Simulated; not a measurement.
# Nb2N: the cost of one run

Computed with an electronic-structure code (DFT PBEsol, scalar-relativistic, plane waves, PAW, unless a step's input says otherwise).

43 further runs of the same task are left out: 43 set aside as unsound or not needed. Runs told in other sessions of the task aren't counted.

**1. The starting structure**

Symmetry: P-3m1, No. 164, trigonal system. The conventional cell has a = 3.114 Å, b = 3.114 Å, c = 4.799 Å, α = 90.00°, β = 90.00°, γ = 120.00°. Nb (site symmetry 3m) is surrounded by 3 N at 2.15 Å. N (site symmetry -3m) has 6 Nb at 2.15 Å in its first shell of neighbours.

As a file:

```cif
data_structure
_symmetry_space_group_name_H-M 'P 1'
_symmetry_Int_Tables_number 1
_cell_length_a 3.1142
_cell_length_b 3.1142
_cell_length_c 4.7993
_cell_angle_alpha 90.000
_cell_angle_beta 90.000
_cell_angle_gamma 120.000
_cell_volume 40.31
loop_
_atom_site_label
_atom_site_type_symbol
_atom_site_fract_x
_atom_site_fract_y
_atom_site_fract_z
_atom_site_occupancy
Nb1 Nb 0.66667 0.33333 0.25388 1
Nb2 Nb 0.33333 0.66667 0.74612 1
N1 N 0.00000 0.00000 0.50000 1
```

It goes back to an entry of the Materials Project, which need not be the stable form.

It is the result of an earlier relaxation at this level (volume 13.44 Å³/atom; gap on the mesh: none (metal)).

**2. Plan of the line**

The energy is mapped over the lattice constants a and c of the conventional cell.

First coordinate, lattice constant a (and b): 9 values from 2.896 to 3.332 Å. Second coordinate, lattice constant c: 9 values from 4.56 to 5.04 Å.

Nothing else is relaxed (fractional coordinates fixed). Energies count from the relaxed crystal. Points are written as (first, second).

**3. Point (3.169 Å, 4.62 Å)**

File input.yaml:

```yaml
crystal:
  lattice:
    - [3.1687, 0.0, 0.0]
    - [-1.58435, 2.744174697, 0.0]
    - [0.0, 0.0, 4.6193]
  atoms:
    - { symbol: Nb, position: [0.6666666667, 0.3333333333, 0.2538753011] }
    - { symbol: Nb, position: [0.3333333333, 0.6666666667, 0.7461246989] }
    - { symbol: "N", position: [0.0, 0.0, 0.5] }
basis:
  ecutwfc: 520.0
kpoints:
  mp_grid: { grid: [15, 15, 8] }
hamiltonian:
  xc: pbesol
  pseudopotentials: { kind: paw, paw: { folder: soft_1 } }
scf:
  occupations: { method: gaussian, width: 0.15 }
output:
  forces: true
  stress: true
  eigenvalues: true
```

Started as:

```
$ dft run input.yaml --threads 2 --pin off --max-ram 4096MiB --backend cpu --events-out ev --progress --plain --runs-dir out
```

**Question.** How long does this run take on 2 threads of Arm Neoverse V1, shared host, and how much memory does it need?

About 6.6 s, with a peak of 0.42 GiB.
